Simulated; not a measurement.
This AlGaAs2 structure is the end of a relaxation. The cell was found from a structure generator's guess, not taken from experiment.

These are results of DFT PBE, scalar-relativistic, plane waves, PAW, not measurements. Cutoff 420 eV, Γ-centred mesh, Gaussian smearing, no spin polarisation.

```
CELL_PARAMETERS angstrom
4.04568 0.00000 0.00000
-2.02284 3.50366 0.00000
0.00000 0.00000 6.65959
ATOMIC_POSITIONS crystal
Al 0.00000 0.00000 0.49881
Ga 0.66667 0.33333 0.00077
As 0.66667 0.33333 0.37536
As 0.00000 0.00000 0.87306
```

Energies over the elements count from the elements' standard structures at the same level, with no fitted energy shifts.

Task: What space group does it have?

Result: P3m1 (No. 156), with Al and Ga ordered on wurtzite sites. Conventional cell: a = 4.046 Å, c = 6.660 Å. Al is surrounded by 4 As at 2.48–2.49 Å; Ga is surrounded by 4 As at 2.49 Å; around As on its first site lie 3 Al at 2.48 Å and 1 Ga at 2.49 Å; around As on its second site lie 3 Ga at 2.49 Å and 1 Al at 2.49 Å.

Task: How far does it lie from the elements in energy?

Result: −0.409 eV/atom. Whether it is stable depends on the other phases of the system, which aren't compared here.

Task: Is it a metal?

Result: No, the gap on the 12×12×4 mesh is 0.60 eV.

The last run used a 12×12×4 mesh (in the run's order of axes) for its 4-atom cell and Gaussian smearing of 0.02 eV. Kohn–Sham gaps at this level usually fall short of measured ones. The reference form of As is held partly by dispersion forces, which this level lacks. Symmetry constrained the relaxation, so the result can be a saddle point.

Wall times with 4 atoms in the input, where recorded: PBE single point, 4 s; PBE cell relaxation, 30 s. They ran on one thread of Intel Xeon Platinum 8488C (Sapphire Rapids). Launch command: `dft run input.yaml --threads 1 --pin off --max-ram 3072MiB --backend cpu --events-out ev --progress --plain --runs-dir out`. This isn't a like-for-like benchmark. The hosts were shared, so the times are rough. The program was a development build.
